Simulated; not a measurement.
input.yaml

```yaml
crystal:
  lattice:
    - [-3.1286360644, 3.1286360644, 1.7082352912]
    - [3.1286360644, -3.1286360644, 1.7082352912]
    - [3.1286360644, 3.1286360644, -1.7082352912]
  atoms:
    - { symbol: Bi, position: [0.0, 0.0, 0.0] }
    - { symbol: Bi, position: [0.75, 0.25, 0.5] }
hamiltonian:
  xc: lda
  pseudopotentials:
    kind: paw
    paw:
      Bi: "pseudopotentials/Bi.paw"
basis:
  ecutwfc: 420
  fft_grid_basis: typed
kpoints:
  mp_grid: { grid: [11, 11, 7], shift: [0, 0, 0] }
magnetization:
  spin_polarized: false
scf:
  occupations: { method: fermi_dirac, width: 0.1 }
relax:
  max_steps: 60
  f_tol: 0.01
  cell: {}
output:
  write_density: true
  write_potential: true
  elf: true
  volumetric_format: npy
```

and its output:

```
Warning: the record states the generating functional pbe (its physics header spells it `PBE`), which answers neither for hamiltonian.xc's functional nor for the lda family's — results may be inconsistent (PPs are generated against a specific XC)
Warning: crystal.symmetry: narrowed to the stabiliser of the k-point mesh — unitary ops 16 → 4; excluded 12 operations that carry a point of the 11×11×7 mesh (shift [0, 0, 0]) off the mesh (the run samples exactly the mesh kpoints.mp_grid names, as under crystal.symmetry.detect: false, and its converged state has the mesh's symmetry, not the crystal's; ε∞, the Born charges and the force constants of a linear response (`dielectric:` by the response, `phonons.method: dfpt`) are averaged over those of the crystal's operations that the state keeps within a tolerance, where `mesh_tensors`, `unaveraged_element` or `gamma_mean_max_change_ev_ang2` stands beside them; a row that `dielectric.field_direction` solves alone is averaged likewise, with nothing beside; a Γ-centred mesh of equal divisions is mapped onto itself by every operation and keeps the whole group, as does a half-shifted one under kpoints.further_shifts: images)
Engine: dft, x86_64-unknown-linux-gnu
Pseudopotentials: kind: paw
Pseudopotential: Bi, paw, valence charge 15, recommended cutoff 420 eV (normal) 
Functional definition: SPW92
  exchange = slater_x
  correlation = pw_c
Crystal: 2 atoms, lattice volume = 66.883 Å³
Basis set: ecut = 420 eV, 1301 PW (Γ)
Bands: 19, of which v1, the nominal top of the filled ones, is band 15 counted from 1 (14 counted from 0)
Symmetry: 4 space group operations
k-points: 234 of 847
Non-local potential: Bi, projectors of the file, l = 0: 2, l = 1: 2, l = 2: 2, l = 3: 2
PAW form: soft (Blöchl's): semilocal exchange-correlation on the pseudo side does not see the compensation charge
PAW frozen core: Bi, regenerated for the run's functional, and the local potential with it (the file was generated under x = pbe(κ = 0.804, μ = 0.2195149727645171), c = pbe(β = 0.06672455060314922))
PAW one-centre angular grid: Bi, 590 points (default); XC on 64 Gauss nodes
Initial density: superposition of atomic densities (neutral atoms: chi_scale 0, normalization atom), corrected by the library's trained network
Initial wavefunctions: pseudopotential atomic-orbital guess
Functional: x = slater, c = lda
SCF iter   1: F=—  HF=-24171.653645 eV  |F-HF|=—  |Δ(HF+E_count)|=         —  Δρ=3.36e-3  dr2=4.33e-3  ethr=1.77e-3  ⟨swp⟩=5.9  Hψ=21626  notcnv=0
SCF iter   2: F=—  HF=-24171.652059 eV  |F-HF|=—  |Δ(HF+E_count)|=   1.59e-3  Δρ=1.96e-3  dr2=1.61e-3  ethr=1.44e-5  ⟨swp⟩=1.9  Hψ=8298  notcnv=0
SCF iter   3: F=—  HF=-24171.651625 eV  |F-HF|=—  |Δ(HF+E_count)|=   4.35e-4  Δρ=3.50e-4  dr2=9.45e-5  ethr=5.37e-6  ⟨swp⟩=2.2  Hψ=7745  notcnv=0
SCF iter   4: F=—  HF=-24171.651631 eV  |F-HF|=—  |Δ(HF+E_count)|=   6.10e-6  Δρ=3.92e-4  dr2=5.96e-5  ethr=3.15e-7  ⟨swp⟩=2.0  Hψ=7978  notcnv=0
SCF iter   5: F=—  HF=-24171.651600 eV  |F-HF|=—  |Δ(HF+E_count)|=   3.11e-5  Δρ=1.33e-4  dr2=6.89e-6  ethr=1.99e-7  ⟨swp⟩=2.0  Hψ=7241  notcnv=0
SCF iter   6: F=—  HF=-24171.651596 eV  |F-HF|=—  |Δ(HF+E_count)|=   3.50e-6  Δρ=2.27e-5  dr2=2.11e-7  ethr=2.30e-8  ⟨swp⟩=2.0  Hψ=7372  notcnv=0
SCF iter   7: F=-24171.651596 eV  HF=-24171.651596 eV  |F-HF|=1.56e-9  |Δ(HF+E_count)|=   8.63e-8  Δρ=2.50e-6  dr2=2.75e-9  ethr=3.33e-10  ⟨swp⟩=9.1  Hψ=31116  notcnv=0
SCF 1 converged in 7 iterations: F = -24171.651596 eV  dr2 = 2.75e-9
relax step   1: F+E_penalty+E_count = -24171.65159595 eV  Δ(F+E_penalty+E_count) = +0.000e0 eV  max|allowed force component| = 2.173e-3 eV/Å  Δτ_max = 0.0000 Å  P = -2.873 GPa  Ω = 66.883 Å³  (7 SCF iters, dr2 threshold 1.00e-7 eV, accepted)
...
SCF iter   4: F=—  HF=-24171.693809 eV  |F-HF|=—  |Δ(HF+E_count)|=  1.20e-10  Δρ=2.87e-7  dr2=5.83e-11  ethr=7.31e-12  ⟨swp⟩=2.0  Hψ=5691  notcnv=0
SCF iter   5: F=-24171.693809 eV  HF=-24171.693809 eV  |F-HF|=7.28e-12  |Δ(HF+E_count)|=  1.38e-10  Δρ=7.81e-8  dr2=4.03e-12  ethr=1.00e-12  ⟨swp⟩=7.6  Hψ=27199  notcnv=0
SCF 6 converged in 5 iterations: F = -24171.693809 eV  dr2 = 4.03e-12
relax step   6: F+E_penalty+E_count = -24171.69380944 eV  Δ(F+E_penalty+E_count) = +5.899e-4 eV  max|allowed force component| = 1.512e-4 eV/Å  Δτ_max = 0.0000 Å  P = +0.027 GPa  Ω = 63.153 Å³  stress off target by 4.46e-2 GPa  SCF on the basis re-selected at this cell (its energy is not comparable with the rows above)  (5 SCF iters)
basis re-selected at this cell: Δ(F+E_penalty+E_count) = +5.899e-4 eV, ΔP = +0.000 GPa vs the last step (what re-selecting the basis moved, of the pressure what is left beyond the Pulay correction that the steps carried, after the strain that the cell walked since its last selection, with what the two solves' SCF thresholds leave and, on support functions, any second-order correction that the steps lacked; it is no measure of the basis error at this ecutwfc). This SCF's stress stands 4.46e-2 GPa from its target on what of the cell is left free (relax.cell.stress_tol is 5.00e-2 GPa) and its largest allowed force component is 1.51e-4 eV/Å (relax.f_tol is 1.00e-2 eV/Å): within both
SCF converged after 5 iterations
Free energy (F): -24171.693809 eV
Harris-Foulkes:  -24171.693809 eV  (|F-HF|=7.28e-12)
Internal energy: -24171.661725 eV  (E = F + TS)
E sigma→0 (E₀):  -24171.677767 eV
Entropy (-TS):   -0.032084 eV (-16.042 meV/atom)
Fermi energy:    11.080921 eV
--- Per-component energies (eV) ---
  E_band       = -179.752969
  E_kinetic    = 607.829132
  E_local      = -2892.719285  (includes V_loc(G=0)·N_el)
  E_nonlocal   = 1126.917196
  E_hartree    = 923.285608
  E_xc         = -302.034695
  E_vxc        = -290.607556  (∫ρ·V_xc dr)
  E_paw        = -20705.413118  (= ΣΔE_a)
  E_vpaw       = -577.742616  (= ΣTr[D̂ρ^β])
  E_aug_tail   = -0.001045  (compensation charges beyond the density's cutoff)
  E_ewald      = -2929.515749
  E_core_change = -0.009770  (= ΣΔE_core)
  E_smearing   = -0.032084  (= −TS)
  E_closure    = 0.000000  (closes the sum)
  Σ components = -24171.693809   (vs F -24171.693809, Δ=0.00e0)
--- Forces (eV/Å), atoms counted from 1 ---
  atom   1  Bi     0.00015121    -0.00015121    -0.00000000
  atom   2  Bi    -0.00015121     0.00015121     0.00000000
  max |Σ_I F_I| component: 0.00e0 eV/Å
--- Stress (GPa, compression-positive) ---
        0.021169       0.014219      -0.004783
        0.014219       0.021169      -0.004783
       -0.004783      -0.004783       0.039608
  P = ⅓ Tr σ = 0.0273 GPa (0.273 kbar)
--- Band table (eV; the first three rows and the last of 234) ---
  k-point 0: bands = ["-11.8661", "-11.8058", "-11.7509", "-11.7393", "-11.5913", "-11.5905", "-11.5822", "-11.5814", "-11.5216", "-11.4161", "-2.5411", "1.9689", "7.8505", "7.9540", "13.8231", "14.7056", "14.7409", "15.6066", "15.6558"]
  k-point 1: bands = ["-11.8503", "-11.8069", "-11.7583", "-11.7276", "-11.5995", "-11.5871", "-11.5782", "-11.5747", "-11.5300", "-11.4313", "-2.3935", "1.5892", "8.0493", "8.1656", "13.7191", "13.8407", "14.4582", "15.5348", "15.6362"]
  k-point 2: bands = ["-11.8078", "-11.8069", "-11.7738", "-11.6956", "-11.6256", "-11.5771", "-11.5761", "-11.5592", "-11.5502", "-11.4687", "-1.9564", "0.6948", "8.6361", "8.7286", "12.1377", "12.3188", "15.3018", "15.4103", "16.1835"]
  k-point 233: bands = ["-11.8154", "-11.8120", "-11.6433", "-11.6239", "-11.6202", "-11.6142", "-11.5876", "-11.5781", "-11.5762", "-11.5718", "-0.4105", "-0.2424", "5.7962", "5.9845", "14.5593", "14.6757", "16.3648", "16.8556", "20.8259"]
--- Relaxed structure (5 steps of the walk, 5 accepted, 1 SCFs on fresh bases) ---
  F+E_penalty+E_count = -24171.69380944 eV   max|allowed force component| = 1.512e-4 eV/Å   (the final SCF, on the basis selected at the relaxed cell)
  cell:  # Å, volume = 63.1529 Å³
    - [-3.089083743361105, 3.1320708275816815, 1.6457271317748523]
    - [3.1320708275816815, -3.089083743361105, 1.6457271317748523]
    - [3.063677665226687, 3.063677665226687, -1.5669962082956757]
  atoms:
    - { symbol: Bi, position: [0.0004446304735311517, -0.0004446304735311517, 0.0] }
    - { symbol: Bi, position: [0.749555369526469, 0.2504446304735312, 0.5000000000000001] }
```

Cost: the run behind this (2 atoms in its input) needed 12 s of wall time on 2 threads of AMD EPYC 9R45 (Zen 5). The host was shared with other jobs. The program was a development build.
